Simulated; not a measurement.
Structures of Bi3Ir: which is lowest?

Plane-wave DFT with scalar-relativistic PAW potentials, cutoff 420 eV, Γ-centred meshes chosen by cell and gap, Gaussian smearing with energies taken to zero width. Every cell was relaxed (cell and atoms) in a run of its own, within the symmetry of its start. Functional: PBE.

Relaxed structures (starts from databases or built by putting these elements on another compound's sites):
A. Pm-3n, 8 atoms in the computed cell, a = 5.946 Å; sites (symmetry × multiplicity) Bi -4m.2 × 6, Ir m-3. × 2; start: built
B. Pm-3m, 4 atoms in the computed cell, a = 4.685 Å; sites (symmetry × multiplicity) Bi 4/mm.m × 3, Ir m-3m × 1; start: built

**Question.** Rank them by energy. Could pressure change the order?

**Answer.**
| structure | group | E − E(lowest) (meV/atom) | V (Å³/atom) | gap on mesh (eV) |
| --- | --- | --- | --- | --- |
| B | Pm-3m | 0.0 | 25.70 | 0.00 |
| A | Pm-3n | 54 | 26.28 | 0.00 |

B is lowest, 54 meV/atom under A. The lowest is also the densest of these, so pressure wouldn't bring one of the others in at first order. Other structures may lie lower than all of these, and vibrations aren't counted.

Spin-orbit coupling is left out, which matters for the bands of heavy elements. For Tl, Pb and Bi spin-orbit coupling shifts energies too.

Run times: of two timed runs behind this (PBE cell relaxation; inputs of 4 to 8 atoms), the shorter took 45 s of wall time and the longer 2.1 min, on one thread of Arm Neoverse V1. Launch command: `dft run input.yaml --threads 1 --pin off --max-ram 2560MiB --backend cpu --events-out ev --progress --plain --runs-dir out`. The hosts were shared, so the times are rough. The program was a development build.
